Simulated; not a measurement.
Method: PBE+U (U_eff = 6 eV on X's open shell), scalar-relativistic; collinear spin; PAW, 420 eV, Γ-centred 8×8×8 mesh, 0.05 eV Gaussian smearing; PAW files: the program's generated set soft_2.

A compound XCd has these computed properties.

- Space group: Pm-3m (No. 221)
- Conventional cell: a = 3.786 Å, b = 3.786 Å, c = 3.786 Å, α = 90.00°, β = 90.00°, γ = 90.00°
- Volume: 27.13 Å³/atom
- Band gap: zero (metallic)
- Density of states at the Fermi level: about 0.6 states/(eV·atom)
- Magnetic state: ferromagnetic
- Site spin moments: X 7.40; Cd 0.07 μB
- Spin moment of the cell: 7.92 μB
- Bader charges: X 1.06; Cd -1.06 e
- f electrons (orthogonalised atomic orbitals): X 7.01
- Bulk modulus (Birch–Murnaghan): 53 GPa
- Pressure derivative B0′: 4.6

Sites: X on 1a, Cd on 1b.

Which element is X?
A. Tb
B. Dy
C. Eu
D. Gd

D. X is Gd, so the compound is GdCd.

The start was a prototype's sites filled with these elements, not a measured cell.

Spin–orbit coupling, which matters for such heavy elements, is left out. The run wasn't fully tested for a lower electronic state. Site moments are of spin, integrated over atomic spheres.

Time and hardware: 7 of the runs behind this (inputs of 2 atoms) took 5.3 to 17 s of wall time each (median 6 s), on 2 threads of Arm Neoverse V2. Launch command: `dft run input.yaml --threads 2 --pin off --max-ram 2662MiB --backend cpu --events-out ev --progress --plain --runs-dir out`. The hosts were shared, so the times are rough. The program was a development build.
